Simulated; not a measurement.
# Two states of EuMnGe

```yaml
crystal:
  lattice:
    - [6.21604, 6.17078, 0.00000]
    - [6.21604, -6.17078, 0.00000]
    - [-2.48496, 0.00000, 7.05640]
  atoms:
    - { symbol: Eu, position: [0.22621, 0.09140, 0.11322] }
    - { symbol: Eu, position: [0.72622, 0.59140, 0.11322] }
    - { symbol: Eu, position: [0.40860, 0.77378, 0.38678] }
    - { symbol: Eu, position: [0.90860, 0.27379, 0.38678] }
    - { symbol: Eu, position: [0.27379, 0.40860, 0.88678] }
    - { symbol: Eu, position: [0.77378, 0.90860, 0.88678] }
    - { symbol: Eu, position: [0.09140, 0.72622, 0.61322] }
    - { symbol: Eu, position: [0.59140, 0.22621, 0.61322] }
    - { symbol: Mn, position: [0.01372, 0.91217, 0.31400] }
    - { symbol: Mn, position: [0.51372, 0.41217, 0.31400] }
    - { symbol: Mn, position: [0.08783, 0.48628, 0.18600] }
    - { symbol: Mn, position: [0.58783, 0.98628, 0.18600] }
    - { symbol: Mn, position: [0.48628, 0.58783, 0.68600] }
    - { symbol: Mn, position: [0.98628, 0.08783, 0.68600] }
    - { symbol: Mn, position: [0.41217, 0.01372, 0.81400] }
    - { symbol: Mn, position: [0.91217, 0.51372, 0.81400] }
    - { symbol: Ge, position: [0.22496, 0.09263, 0.55401] }
    - { symbol: Ge, position: [0.72496, 0.59263, 0.55401] }
    - { symbol: Ge, position: [0.40737, 0.77504, 0.94599] }
    - { symbol: Ge, position: [0.90737, 0.27504, 0.94599] }
    - { symbol: Ge, position: [0.27504, 0.40737, 0.44599] }
    - { symbol: Ge, position: [0.77504, 0.90737, 0.44599] }
    - { symbol: Ge, position: [0.09263, 0.72496, 0.05401] }
    - { symbol: Ge, position: [0.59263, 0.22496, 0.05401] }
```

Level: LDA, with U_eff = 7.07 eV on Eu f, U_eff = 1.09 eV on Mn d (all-electron-ortho-atomic projectors); 420 eV; 2×2×3 Γ-centred mesh; fermi-dirac occupations (width 0.1 eV); the program, fixed geometry.

State A: Eu1 up, Eu2 up, Eu3 down, Eu4 down, Eu5 down, Eu6 up, Eu7 down, Eu8 up, Mn9 up, Mn10 up, Mn11 up, Mn12 up, Mn13 down, Mn14 up, Mn15 up, Mn16 down (collinear spin). State B: Eu1 up, Eu2 up, Eu3 up, Eu4 up, Eu5 up, Eu6 up, Eu7 up, Eu8 up, Mn9 down, Mn10 down, Mn11 down, Mn12 down, Mn13 down, Mn14 down, Mn15 down, Mn16 down (collinear spin).

**Question.** Which state is lower, and how do they differ?

**Answer.** State B is lower by 22.9 meV an atom at zero smearing.

```tsv
state	free energy (meV/atom)	largest moment in a small sphere (μB)	net moment (μB/cell)	gap on mesh (eV)	pressure (GPa)	largest force (eV/Å)
A	22.6	6.90	13.69	metal	-3.1	0.44
B	0.0	6.92	30.30	metal	-4.0	0.32
```

Origin: a known structure type with other elements, at an estimated volume, so it need not be a known compound. Caveats: the k mesh is coarse if the cell is a metal.

Time and hardware: of two timed runs behind this (inputs of 24 atoms), the shorter took 2.9 min of wall time and the longer 5.4 min, on 4 threads (processor not recorded). The program was a development build.
